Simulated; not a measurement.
**Which functional gives which lattice for NaGdS$_{2}$?**

Starting cell:

```
CELL_PARAMETERS angstrom
2.00899 1.15989 6.62480
-2.00899 1.15989 6.62480
0.00000 -2.31978 6.62480
ATOMIC_POSITIONS crystal
Na 0.50000 0.50000 0.50000
Gd 0.00000 0.00000 0.00000
S 0.25633 0.25633 0.25633
S 0.74367 0.74367 0.74367
```

Plane waves and PAW, scalar-relativistic (no spin–orbit coupling), 8×8×8 k-mesh. Spin-polarised, started with parallel moments of up to 7.7 μB. In the setting of the table the starting cell (space group R-3m) has 7.019 × 7.019 × 7.019 Å, angles 33.3 / 33.3 / 33.3°. Each functional was followed to zero pressure with shape and atoms relaxed, then fitted over four more volumes within ±4 % of it.

(1) What cell, stiffness and gap does each give?

Results:

(1) 
| functional | V0 (Å³/atom) | cell | B0 (GPa) | B′ from the pressures | gap on the mesh | largest moment in an atom's sphere (μB) | cutoff (eV) |
| --- | --- | --- | --- | --- | --- | --- | --- |
| r2SCAN + D4 +U (Gd: 4.0 eV) | 22.96 | 6.976 × 6.976 × 6.976 Å, angles 33.4 / 33.4 / 33.4° | 47 | 4.7 | 2.27 eV | 7.00 | 500 |
| r2SCAN + rVV10 +U (Gd: 4.0 eV) | 22.86 | 6.966 × 6.966 × 6.966 Å, angles 33.4 / 33.4 / 33.4° | 48 | 4.7 | 2.23 eV | 7.00 | 500 |
| RPBE + D4 +U (Gd: 6.0 eV) | 23.00 | 7.009 × 7.009 × 7.009 Å, angles 33.2 / 33.2 / 33.2° | 42 | 4.5 | 2.03 eV | 6.98 | 420 |
| PBE + D3(BJ)-ATM +U (Gd: 6.0 eV) | 22.54 | 6.928 × 6.928 × 6.928 Å, angles 33.5 / 33.5 / 33.5° | 47 | 4.7 | 1.89 eV | 6.98 | 420 |

The volumes span 2.0 %, from PBE + D3(BJ)-ATM +U (Gd: 6.0 eV) to RPBE + D4 +U (Gd: 6.0 eV). The stiffness doesn't follow the volume steadily: stiffest r2SCAN + rVV10 +U (Gd: 4.0 eV) (48 GPa at 22.86 Å³/atom), softest RPBE + D4 +U (Gd: 6.0 eV) (42 GPa at 23.00 Å³/atom), yet r2SCAN + rVV10 +U (Gd: 4.0 eV) is stiffer than PBE + D3(BJ)-ATM +U (Gd: 6.0 eV) in a larger cell (48 against 47 GPa). Of 5 runs of this kind 1 is left out: 1 is in doubt (a loose fit, a gap or moment that comes and goes along the fit, no cell at zero pressure, a state that may not be the lowest or a known fault).

Caveats: gaps at these levels are rough, and mostly too small; not tested for a lower state; only parallel moments were run, and the real order may differ; state of the open shells carried from another run.

Points behind the fit for PBE + D3(BJ)-ATM +U (Gd: 6.0 eV):

```json
{"V (Å³/atom)": "21.648", "E − Emin (meV/atom)": "5.69", "P (GPa)": "2.11"}
{"V (Å³/atom)": "22.099", "E − Emin (meV/atom)": "1.35", "P (GPa)": "0.98"}
{"V (Å³/atom)": "22.550", "E − Emin (meV/atom)": "0.00", "P (GPa)": "-0.02"}
{"V (Å³/atom)": "23.001", "E − Emin (meV/atom)": "1.32", "P (GPa)": "-0.92"}
{"V (Å³/atom)": "23.452", "E − Emin (meV/atom)": "5.03", "P (GPa)": "-1.71"}
```

Cost: 27 of the runs behind this (inputs of 4 atoms) needed 2.5 to 97 s of wall time each (median 32 s), on 4 threads of Arm Neoverse V1. Of these: PBE+U single point (2 runs), 2.5 to 5.5 s each; PBE+U fixed-volume relaxation, 30 s. Launch command: `dft run input.yaml --threads 4 --pin off --max-ram 6144MiB --backend cpu --events-out ev --progress --plain --runs-dir out`. This isn't a like-for-like benchmark. The hosts were shared with other jobs. The program was a development build.
